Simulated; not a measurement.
## MoS2 monolayer (1T): phonons and vibrational spectra

Task: relax MoS2 monolayer (1T), then find its harmonic phonons.

Main program and level: unnamed code; DFT PBEsol, scalar-relativistic, plane waves, PAW; PAW set soft_1.

## Step 1: The starting structure

The cell holds 3 atoms: 1 Mo and 2 S. Its edges and angles: a = 3.170 Å, b = 3.170 Å, c = 20.000 Å, α = 90.0°, β = 90.0°, γ = 120.0°. It derives from MoS2. Vacuum lies along c.

## Step 2: Coarse relaxation

A rough relaxation comes first, because large forces or stress need no tight tolerances yet.

The program solves this slab on a cell height of its own, 29.5 Å, in place of the one typed.

Contents of input.yaml:

```yaml
crystal:
  lattice:
    - [3.17, 0.0, 0.0]
    - [-1.585, 2.7453, 0.0]
    - [0.0, 0.0, 20.0]
  atoms:
    - { symbol: Mo, position: [0.0, 0.0, 0.5] }
    - { symbol: S, position: [0.333333, 0.666667, 0.5713] }
    - { symbol: S, position: [0.666667, 0.333333, 0.4287] }
  periodic: [true, true, false]
kpoints:
  mp_grid: { grid: [9, 9, 1] }
hamiltonian:
  xc: pbesol
  pseudopotentials: { kind: paw, paw: { folder: soft_1 }, xc_functional: pbe }
scf:
  occupations: { method: gaussian, width: 0.1 }
output:
  forces: true
  stress: true
  eigenvalues: true
relax:
  adjacent_minimum: "off"
  f_tol: 0.05
  max_steps: 80
  cell: { stress_2d_tol: 0.02 }
```

Command:

```bash
dft run input.yaml --threads 4 --pin off --max-ram 16384MiB --backend cpu --events-out ev --progress --plain --runs-dir out
```

Numbers of over 12 decimals in the logs are rounded to 6 here.

Log:

```text
[...]
F+E_penalty+E_count = -6669.32910748 eV   max|allowed force component| = 3.176e-3 eV/Å   (the final SCF, on the basis selected at the relaxed cell)
  cell:  # Å, volume = 248.1972 Å³
    - [3.116683, 0.0, 0]
    - [-1.558342, 2.699127, 0]
    - [0, 0, 29.504]
  atoms:
    - { symbol: Mo, position: [0, 0, 0.338937] }
    - { symbol: S, position: [0.333333, 0.666667, 0.393233] }
    - { symbol: S, position: [0.666667, 0.333333, 0.284641] }
[key lines of the parts left out:]
SCF converged after 6 iterations
Free energy (F): -6669.329107 eV
Fermi energy:    -5.167227 eV
P = ½ c Tr σ = -0.0080 N/m
```

The job ended after 7.6 s (4 threads of Arm Neoverse V1, shared host; peak memory 0.51 GiB).

The steps of the relaxation:

```
step  energy less that of the first step (eV)  largest force component (eV/Å)  volume (Å³)
   1                                   0.0000                          2.6057       256.76
   2                                  -0.3754                          0.2210       250.66
   3                                  -0.3797                          0.0364       248.96
   4                                  -0.3799                          0.0030       248.20
  5*                                  -0.3796                          0.0032       248.20
```

Relaxation steps marked * repeat the geometry before them on a plane-wave basis chosen anew for their cell, so energy and pressure can jump there.

The run keeps the 12 symmetry operations that it works with, so distortions that break them were not tested.

```
cell as run  before  after  change
      a (Å)   3.170  3.117  -1.7 %
      b (Å)   3.170  3.117  -1.7 %
```

The atoms that moved most (Å, along periodic axes as changes of fractional coordinates times the final cell, across vacuum about the mean position):

```
atom     dx     dy      dz  length
  S3  0.000  0.000  -0.176   0.176
  S2  0.000  0.000   0.176   0.176
```

Final coordinates:

```cif
data_structure
_symmetry_space_group_name_H-M 'P 1'
_symmetry_Int_Tables_number 1
_cell_length_a 3.1167
_cell_length_b 3.1167
_cell_length_c 29.5040
_cell_angle_alpha 90.000
_cell_angle_beta 90.000
_cell_angle_gamma 120.000
_cell_volume 248.20
loop_
_atom_site_label
_atom_site_type_symbol
_atom_site_fract_x
_atom_site_fract_y
_atom_site_fract_z
_atom_site_occupancy
Mo1 Mo 0.00000 0.00000 0.33894 1
S2 S 0.33333 0.66667 0.39323 1
S3 S 0.66667 0.33333 0.28464 1
```

This step gave:

- gap on the k-mesh: 0 eV
- area per atom: 2.804 Å²

The relaxation ends with a largest force component of 0.0032 eV/Å.

## Step 3: Relaxation

The cell and atoms are relaxed, since residual forces and stress would shift the frequencies.

input.yaml, the sections that differ from step 2:

```yaml
crystal:
  lattice:
    - [3.1166834278, 0.0, 0.0]
    - [-1.5583417139, 2.6991270241, 0.0]
    - [0.0, 0.0, 29.504]
  atoms:
    - { symbol: Mo, position: [0.0, 0.0, 0.3389370933] }
    - { symbol: S, position: [0.3333333333, 0.6666666667, 0.3932328857] }
    - { symbol: S, position: [0.6666666667, 0.3333333333, 0.2846413009] }
  periodic: [true, true, false]
kpoints:
  mp_grid: { grid: [15, 15, 1] }
relax:
  adjacent_minimum: "off"
  f_tol: 0.005
  max_steps: 80
  cell: { stress_2d_tol: 0.02 }
# hamiltonian, scf, output: as in step 2
```

Log:

```text
[...]
Crystal: 3 atoms, lattice volume = 248.197 Å³
Basis set: ecut = 420 eV, 4803 PW (Γ), exchange–correlation on 48×48×400 points (8 copies of the dense FFT grid, shifted against one another)
Bands: 17, of which v1, the nominal top of the filled ones, is band 13 counted from 1 (12 counted from 0)
Symmetry: 12 space group operations
[...]
k-points: 27 of 225
[...]
k-point 26: bands = [... 9 lower, -9.0611, -9.0611, -9.0380, -4.6928, -4.6928, -4.0368, -1.7798, -1.7798]
--- Relaxed structure (3 steps of the walk, 3 accepted, 1 SCFs on fresh bases) ---
[...]
cell:  # Å, volume = 247.4798 Å³
    - [3.112176, 0.0, 0]
    - [-1.556088, 2.695223, 0]
    - [0, 0, 29.504]
  atoms:
    - { symbol: Mo, position: [0, 0, 0.3389370933] }
    - { symbol: S, position: [0.333333, 0.666667, 0.393388] }
    - { symbol: S, position: [0.666667, 0.333333, 0.284486] }
[key lines of the parts left out:]
SCF converged after 6 iterations
Free energy (F): -6669.323893 eV
Fermi energy:    -5.084607 eV
P = ½ c Tr σ = -0.0072 N/m
```

The job ended after 11 s (4 threads; peak memory 0.57 GiB).

Relaxation path:

```
step  energy less that of the first step (eV)  largest force component (eV/Å)  volume (Å³)
   1                                   0.0000                          0.0300       248.20
   2                                  -0.0002                          0.0031       247.72
   3                                  -0.0002                          0.0012       247.48
  4*                                  -0.0002                          0.0011       247.48
```

Relaxation steps marked * repeat the geometry before them on a plane-wave basis chosen anew for their cell, so energy and pressure can jump there.

The run keeps the 12 symmetry operations that it works with, so distortions that break them were not tested.

```
cell as run  before  after  change
      a (Å)   3.117  3.112  -0.1 %
      b (Å)   3.117  3.112  -0.1 %
```

The relaxed structure:

```
Mo S
1.0
     3.11218    0.00000    0.00000
    -1.55609    2.69522    0.00000
     0.00000    0.00000   29.50400
Mo S
1 2
Direct
  0.00000 0.00000 0.33894
  0.33333 0.66667 0.39339
  0.66667 0.33333 0.28449
```

This step gave:

| Item | Value |
| --- | --- |
| area per atom | 2.796 Å² |

The cell shrank by 0.1 % in its periodic edges.

## Step 4: Tight relaxation

Phonons need a cell at rest on their own settings, so the relaxation is repeated with tight tolerances on forces and stress, using the mesh and the filling of the phonon run that follows.

Contents of input.yaml:

```yaml
crystal:
  lattice:
    - [3.1121759947, 0.0, 0.0]
    - [-1.5560879974, 2.6952234725, 0.0]
    - [0.0, 0.0, 29.504]
  atoms:
    - { symbol: Mo, position: [0.0, 0.0, 0.3389370933] }
    - { symbol: S, position: [0.3333333333, 0.6666666667, 0.3933877046] }
    - { symbol: S, position: [0.6666666667, 0.3333333333, 0.284486482] }
  periodic: [true, true, false]
kpoints:
  mp_grid: { grid: [18, 18, 1] }
hamiltonian:
  xc: pbesol
  pseudopotentials: { kind: paw, paw: { folder: soft_1 }, xc_functional: pbe }
scf:
  occupations: { method: methfessel_paxton, width: 0.2 }
output:
  forces: true
  stress: true
  eigenvalues: true
  write_density: true
  write_potential: true
  elf: true
  volumetric_format: npy
relax:
  adjacent_minimum: "off"
  f_tol: 0.001
  max_steps: 60
  cell: { stress_2d_tol: 0.002 }
```

Log:

```text
[...]
Crystal: 3 atoms, lattice volume = 247.480 Å³
Basis set: ecut = 420 eV, 4803 PW (Γ), exchange–correlation on 48×48×400 points (8 copies of the dense FFT grid, shifted against one another)
Bands: 17, of which v1, the nominal top of the filled ones, is band 13 counted from 1 (12 counted from 0)
Symmetry: 12 space group operations
[...]
k-points: 37 of 324
[...]
--- Relaxed structure (3 steps of the walk, 3 accepted, 1 SCFs on fresh bases) ---
[...]
cell:  # Å, volume = 247.5704 Å³
    - [3.112745, 2.887280569329647e-11, 0]
    - [-1.556373, 2.695717, 0]
    - [0, 0, 29.504]
  atoms:
    - { symbol: Mo, position: [0, 0, 0.3389370933] }
    - { symbol: S, position: [0.333333, 0.666667, 0.393358] }
    - { symbol: S, position: [0.666667, 0.333333, 0.284516] }
[key lines of the parts left out:]
SCF converged after 10 iterations
Free energy (F): -6669.322617 eV
Fermi energy:    -5.080398 eV
P = ½ c Tr σ = 0.0017 N/m
```

Wall time 15 s (4 threads); peak memory 0.61 GiB.

Little changed from the start: no atom moved by 0.005 Å and no cell edge by 0.1 %.

This step gave:

| Property | Result |
| --- | --- |
| area per atom | 2.797 Å² |

ELF in the ac plane at fractional y = 0.333, with atoms of S within 0.2 Å of it. It is the smooth field of the valence electrons, not physical close to the nuclei.

Ten even steps from '_' (0.00) to '@' (0.84), each cell a mean:
```
________________________________
________________________________
________________________________
________________________________
________________________________
________________________________
________________________________
________________________________
________________________________
________________________________
________________________________
________________________________
________________________________
==++****++==--..____________..::
##%%@@@@@@%%**==::..______..--**
------------::::::::::::::::::::
++--::::--==**####**++++**####**
##==....::**@@@@@@##****##@@@@@@
..________..--==**########**++--
________________________________
________________________________
________________________________
________________________________
________________________________
```
Columns run along a (3.1 Å), rows up along c (29.5 Å). Atoms in or near the plane, at fractional coordinates: S at (0.67, 0.28).

Valence density in the ac plane at fractional y = 0.333, with atoms of S within 0.2 Å of it. It is the smooth field of the valence electrons, not physical close to the nuclei.

Ten even steps from '_' (0.00 × 1e-1 e/Å³) to '@' (8.41 × 1e-1 e/Å³), each cell a mean:
```
________________________________
________________________________
________________________________
________________________________
________________________________
________________________________
________________________________
________________________________
________________________________
________________________________
________________________________
________________________________
________________________________
__..........____________________
==**####**++==::......__....::--
++##@@@@%%**==--::::::..::::--==
++==========++##@@@@%%%%@@@@%%**
--........::==##@@@@%%%%@@@@%%++
________________________________
________________________________
________________________________
________________________________
________________________________
________________________________
```
Columns run along a (3.1 Å), rows up along c (29.5 Å). Atoms in or near the plane, at fractional coordinates: S at (0.67, 0.28).

Electrostatic potential energy in the ac plane at fractional y = 0.333, with atoms of S within 0.2 Å of it. With pseudopotentials it is smooth inside the atoms' cores, unlike the true potential.

Values in eV, 24 rows by 16 columns, each cell a mean:
```
  0   0   0   0   0   0   0   0   0   0   0   0   0   0   0   0
  0   0   0   0   0   0   0   0   0   0   0   0   0   0   0   0
  0   0   0   0   0   0   0   0   0   0   0   0   0   0   0   0
  0   0   0   0   0   0   0   0   0   0   0   0   0   0   0   0
  0   0   0   0   0   0   0   0   0   0   0   0   0   0   0   0
  0   0   0   0   0   0   0   0   0   0   0   0   0   0   0   0
  0   0   0   0   0   0   0   0   0   0   0   0   0   0   0   0
  0   0   0   0   0   0   0   0   0   0   0   0   0   0   0   0
  0   0   0   0   0   0   0   0   0   0   0   0   0   0   0   0
  0   0   0   0   0   0   0   0   0   0   0   0   0   0   0   0
  0   0   0   0   0   0   0   0   0   0   0   0   0   0   0   0
  0   0   0   0   0   0   0   0   0   0   0   0   0   0   0   0
  0   0   0   0   0   0   0   0   0   0   0   0   0   0   0   0
 -2  -2  -2  -2  -2  -2  -1  -1  -1  -1  -1  -1  -1  -1  -1  -1
 -8 -10 -13 -13 -12  -9  -6  -4  -3  -2  -2  -2  -2  -3  -4  -5
-14 -17 -18 -18 -17 -15 -11  -8  -6  -4  -4  -4  -4  -5  -7 -10
-10 -10 -10 -10 -10  -9 -11 -13 -15 -16 -16 -16 -16 -15 -14 -12
 -5  -3  -2  -2  -3  -4  -9 -14 -16 -17 -18 -18 -18 -17 -15 -11
  0   0   0   0   0   0   0  -1  -1  -1  -1  -1  -1  -1  -1   0
  0   0   0   0   0   0   0   0   0   0   0   0   0   0   0   0
  0   0   0   0   0   0   0   0   0   0   0   0   0   0   0   0
  0   0   0   0   0   0   0   0   0   0   0   0   0   0   0   0
  0   0   0   0   0   0   0   0   0   0   0   0   0   0   0   0
  0   0   0   0   0   0   0   0   0   0   0   0   0   0   0   0
```
Columns run along a (3.1 Å; values clipped at the 3rd and 97th percentile), rows up along c (29.5 Å). Atoms in or near the plane, at fractional coordinates: S at (0.67, 0.28).

The largest force component left is 0.13 meV/Å, within the tolerances set.

## Step 5: Modes at Γ

The zone centre comes first: it holds the modes that light can see, as far as symmetry allows. No field response is asked, since the mesh shows no gap.

input.yaml, the sections that differ from step 4:

```yaml
crystal:
  lattice:
    - [3.1127453568, 0.0, 0.0]
    - [-1.5563726784, 2.6957165545, 0.0]
    - [0.0, 0.0, 29.504]
  atoms:
    - { symbol: Mo, position: [0.0, 0.0, 0.3389370933] }
    - { symbol: S, position: [0.3333333333, 0.6666666667, 0.3933579843] }
    - { symbol: S, position: [0.6666666667, 0.3333333333, 0.2845162023] }
  periodic: [true, true, false]
output:
  eigenvalues: true
phonons:
  method: dfpt
# kpoints, hamiltonian, scf: as in step 4
# relax: removed
```

Log:

```text
Warning: crystal.symmetry: narrowed to the stabiliser of the run's FFT grids — unitary ops 12 → 6. A phonons.method: dfpt run fills in the rows of the dynamical matrix that it does not solve by its symmetry operations, which is exact only for operations that map its FFT grids onto themselves: filled in by any other, the frequencies could depend on the order in which like atoms are typed, or, by more than the grids' own error, on where the crystal sits among the grids' points. Excluded: 6 operations. The run can therefore solve more perturbations, solve them on more k-points, or both, and cost more. [rest of the remark cut]
[...]
Crystal: 3 atoms, lattice volume = 247.570 Å³
Basis set: ecut = 420 eV, 4803 PW (Γ), exchange–correlation on 48×48×400 points (8 copies of the dense FFT grid, shifted against one another)
Bands: 17, of which v1, the nominal top of the filled ones, is band 13 counted from 1 (12 counted from 0)
Symmetry: 12 space group operations
k-points: 91 of 324 (irreducible under 2 space group operations, time reversal used)
[...]
SCF iter   1: F=—  HF=-6670.801751 eV  |F-HF|=—  |Δ(HF+E_count)|=         —  Δρ=4.09e-2  dr2=6.62e0  ethr=3.10e-3  ⟨swp⟩=16.1  Hψ=16917  notcnv=0
[...]
SCF iter  11: F=-6669.322617 eV  HF=-6669.322617 eV  |F-HF|=1.00e-11  |Δ(HF+E_count)|=   1.20e-9  S|Δr|=    0.00e0  Δρ=1.24e-8  dr2=2.12e-13  ethr=1.00e-12  ⟨swp⟩=15.3  Hψ=14056  notcnv=0
SCF 1 converged in 11 iterations: F = -6669.322617 eV  dr2 = 2.12e-13
[...]
DFPT response loops at Γ: preconditioner auto → none (partly filled bands, converged f_vac=0.759); β = 0.50; Broyden in place of MSR1
SCF converged after 11 iterations
[...]
Free energy (F): -6669.322617 eV
[...]
Internal energy: -6669.324386 eV  (E = F + TS)
E sigma→0 (E₀):  -6669.323059 eV
Entropy (-TS):   0.001769 eV (0.590 meV/atom)
Fermi energy:    -5.080398 eV
[...]
--- Band table (eV; the first three rows and the last of 91) ---
  k-point 0: bands = [... 9 lower, -8.2918, -6.3280, -5.9775, -5.9775, -5.0777, -5.0777, -1.7856, -1.7856]
  k-point 1: bands = [... 9 lower, -8.0356, -6.4138, -6.1843, -6.1731, -5.0125, -4.8957, -1.9778, -1.8162]
  k-point 2: bands = [... 9 lower, -7.7662, -6.9915, -6.5170, -6.2739, -4.9107, -4.5916, -2.3811, -1.8785]
  k-point 90: bands = [... 9 lower, -9.3466, -9.1564, -8.2304, -5.3331, -4.8686, -3.2176, -2.8651, -0.9390]
--- Phonons (Γ-DFPT): 6 representative perturbations + reference, on 91 of 324 k-points (Σ response iterations 33) ---
  ASR residual: 1.247e-5 → 0.000e0 eV/Å²; symmetrization residual: 1.978e-5 eV/Å²
  The last average, over the group as it would stand without the narrowing to the FFT grids, took up to 2.226e-6 eV/Å² of the zone centre's force constants
  ASR residual per site (eV/Å²): 1.25e-5 9.44e-6 6.32e-6
  Γ frequencies (cm⁻¹): 0.00 0.00 0.00 240.20 240.20 265.57 265.57 364.11 401.99
  non-analytic LO–TO correction: not included (Born effective charges unavailable; polar crystals: no LO–TO splitting at Γ)
```

It took 98 s on 4 threads; peak memory 1.5 GiB; 6.2 min of CPU time.

This step gave:

```
sum-rule residual before enforcement                    : 1.25e-5 eV/Å²
point group                                             : -3m
highest optical mode at the zone centre (no LO-TO term) : 402.0 cm⁻¹
lowest optical zone-centre mode                         : 240.2 cm⁻¹
```

Patterns of degenerate modes are one choice out of their space. Modes at Γ, with each element's share of the kinetic energy:

```
mode  frequency (cm⁻¹)  symmetry  Mo %  S %
   1               0.0  acoustic    60   40
   2               0.0  acoustic    60   40
   3               0.0  acoustic    60   40
   4             240.2        Eu    40   60
   5             240.2        Eu    40   60
   6             265.6        Eg     0  100
   7             265.6        Eg     0  100
   8             364.1       A1g     0  100
   9             402.0       A2u    40   60
```

Displacements in mode 5 (240.2 cm⁻¹), the largest set to 1:
```
Mo1  0.00  0.67  0.00
S2   0.00 -1.00  0.00
S3   0.00 -1.00  0.00
```

Displacements in mode 7 (265.6 cm⁻¹), the largest set to 1:
```
Mo1  0.00  0.00  0.00
S2  -0.13  1.00  0.00
S3   0.13 -1.00  0.00
```

Before it was imposed, the acoustic sum rule was missed by 1.2e-5 eV/Å². Small misses are needed for a sound result but don't prove that mesh and cutoff are converged. The lowest optical mode is real, 240 cm⁻¹.

(Continued in part 2 of 2.)

[Logs are printed without paths, hosts, clocks, repeated set-up lines and the standing remarks that a program may print on its own settings, such as how far it seeks lower states.]

[Hosts, paths, dates, database ids (printed as entryN), source tags and the programs' standing remarks are cut or masked in the printed files.]
